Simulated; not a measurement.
Theory: DFT PBE, scalar-relativistic, plane waves, PAW. Cutoff 420 eV, Γ-centred meshes of about 0.25 Å⁻¹ or finer for metals and 0.3 Å⁻¹ for insulators (2π included), Gaussian smearing. No spin polarisation.

Temperature and zero-point effects are left out.

Two relaxed structures of B6C:

1.

```cif
data_structure
_symmetry_space_group_name_H-M 'Cm'
_symmetry_Int_Tables_number 8
_cell_length_a 8.4959
_cell_length_b 5.6182
_cell_length_c 4.8610
_cell_angle_alpha 90.000
_cell_angle_beta 119.193
_cell_angle_gamma 90.000
_cell_volume 202.55
loop_
_atom_site_label
_atom_site_type_symbol
_atom_site_symmetry_multiplicity
_atom_site_Wyckoff_symbol
_atom_site_fract_x
_atom_site_fract_y
_atom_site_fract_z
_atom_site_occupancy
B1 B 2 a 0.00278 0.00000 0.65869 1
B2 B 2 a 0.45055 0.00000 0.57701 1
B3 B 2 a 0.79311 0.00000 0.67583 1
B4 B 2 a 0.19534 0.00000 0.33135 1
B5 B 4 b 0.55247 0.76533 0.20822 1
B6 B 4 b 0.43663 0.75099 0.78445 1
B7 B 4 b 0.83129 0.15956 0.00932 1
B8 B 4 b 0.16927 0.83191 0.00536 1
C1 C 2 a 0.99689 0.00000 0.32777 1
C2 C 2 a 0.58200 0.00000 0.41467 1
```

2.

```cif
data_structure
_symmetry_space_group_name_H-M 'R-3m:H'
_symmetry_Int_Tables_number 166
_cell_length_a 5.5551
_cell_length_b 5.5551
_cell_length_c 12.2432
_cell_angle_alpha 90.000
_cell_angle_beta 90.000
_cell_angle_gamma 120.000
_cell_volume 327.20
loop_
_atom_site_label
_atom_site_type_symbol
_atom_site_symmetry_multiplicity
_atom_site_Wyckoff_symbol
_atom_site_fract_x
_atom_site_fract_y
_atom_site_fract_z
_atom_site_occupancy
B1 B 18 h 0.49337 0.50663 0.30754 1
B2 B 18 h 0.11206 0.88794 0.88849 1
C1 C 6 c 0.33333 0.66667 0.29752 1
```

Problem. Which is lower in energy, and by how much?

Solution. Cell 2 is lower, by 81 meV/atom. Cell 1 has space group Cm (No. 8), 7.2 Å³/atom and no gap on its mesh; cell 2 has space group R-3m (No. 166), 7.8 Å³/atom and no gap. Counting B atoms around C (those within 1.25 times the shortest such distance or 1.15 times the sum of covalent radii, 1.27 where that leaves under three; a slash parts the counts of unlike sites), cell 1 has C 4/6 and cell 2 has C 3. Cell 1 and cell 2 both hold B–B bonds in all directions. The lower one is the more open, so pressure narrows the difference. In cell 1, B on a site of symmetry m has 1 C at 1.58 Å and 5 B at 1.74–1.85 Å; B on a second site of symmetry m is surrounded by 1 C at 1.65 Å, 2 B at 1.76 Å and 1 B at 1.90 Å; C on its first site has 6 B at 1.58–1.75 Å; 7 more sites not described. In cell 2, around B on its first site lie 1 C at 1.54 Å and 5 B at 1.78–1.80 Å; B on its second site has 6 B at 1.71–1.87 Å; around C lie 3 B at 1.54 Å. Both come from trial cells of a structure search. The part of the Crystallography Open Database at hand lists B6C in space group No. 63, which no cell shown has.

Trial moments fell under 0.15 μB along the way in Cm and R-3m; another start might hold them. With atoms moved at random, cell 2 came back. Cell 1 had no clear such test and can be a saddle point.

Wall times, where recorded: PBE single point (4 runs, 14 atoms), 38 to 41 s each on one thread; PBE cell relaxation (2 runs, 14 atoms), 36 s to 6 min each on one thread; PBE phonon run, 8.4 min on 3 threads. They ran on Arm Neoverse V1. Launch command of the longest: `dft run input.yaml --threads 3 --pin off --max-ram 7680MiB --backend cpu --events-out ev --progress --plain --runs-dir out`. The times give a sense of scale, and aren't a controlled comparison. The hosts were shared, so the times are rough. The program was a development build.
